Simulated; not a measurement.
Structure types of MgF2 were relaxed at one common pressure (all-electron LAPW under PBE, scalar-relativistic, no spin polarisation, zero temperature). They take these volumes:

| type | space group | V (Å³/atom) |
| --- | --- | --- |
| rutile | P4_2/mnm | 7.95 |
| fluorite | Fm-3m | 7.44 |

Task: At about which pressure, and is the densest type also the lowest in enthalpy?

Result: 72 GPa. The densest is fluorite, and it is also the lowest in enthalpy among these.

Time and hardware: of two timed runs behind this, the shorter took 6.6 s of wall time and the longer 23 s, on 2 threads of Intel Xeon 6975P-C (Granite Rapids). Shared hosts; development build.
